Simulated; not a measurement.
A relaxed cell of GaP2 is given with its symmetry left out. The cell was found from a proposed guess, not taken from experiment.

Computed with an electronic-structure code, DFT PBE, scalar-relativistic, plane waves, PAW. Cutoff 420 eV, Γ-centred mesh, Gaussian smearing, no spin polarisation.

```yaml
crystal:
  lattice:
    - [3.81496, 0.00000, 0.00000]
    - [-1.90748, 3.30385, 0.00000]
    - [0.00000, 0.00000, 10.14219]
  atoms:
    - { symbol: Ga, position: [0.66667, 0.33333, 0.70724] }
    - { symbol: Ga, position: [0.33333, 0.66667, 0.29276] }
    - { symbol: P, position: [0.33333, 0.66667, 0.04335] }
    - { symbol: P, position: [0.66667, 0.33333, 0.95665] }
    - { symbol: P, position: [0.66667, 0.33333, 0.36289] }
    - { symbol: P, position: [0.33333, 0.66667, 0.63711] }
```

Energies over the elements count from the elements' standard structures at the same level, with no fitted energy shifts. The references include black phosphorus.

Question: What space group does it have?

Answer: P-3m1 (No. 164). Conventional cell: a = 3.815 Å, c = 10.142 Å. Ga has 3 P at 2.31 Å and 1 P at 2.53 Å; around P on its first site lie 3 P at 2.37 Å and 1 Ga at 2.53 Å; P on its second site is surrounded by 3 Ga at 2.31 Å.

Question: What is its formation energy per atom?

Answer: +0.05 eV/atom. A positive value: parting into the elements would lower its energy.

Question: Is it a metal?

Answer: Yes, bands cross the Fermi level on the 12×12×4 mesh.

The last run used a 12×12×4 mesh (in the run's order of axes) for its 6-atom cell and Gaussian smearing of 0.10 eV. No dispersion correction is applied, so the spacing and binding between layers, chains or molecules are poorly described. The reference form of P is held partly by dispersion forces, which this level lacks. A structure relaxed within its symmetry needn't be a true minimum. Another cell of the same search, in Pnnm, lies 93 meV/atom lower, so this cell isn't the stable form at this level.

Time and hardware: 3 of the runs behind this (PBE cell relaxation; inputs of 6 atoms) took 9.3 to 59 s of wall time each, on one thread of Intel Xeon 6975P-C (Granite Rapids). Launch command: `dft run input.yaml --threads 1 --pin off --max-ram 2560MiB --backend cpu --events-out ev --progress --plain --runs-dir out`. The hosts were shared, and the program was a development build.
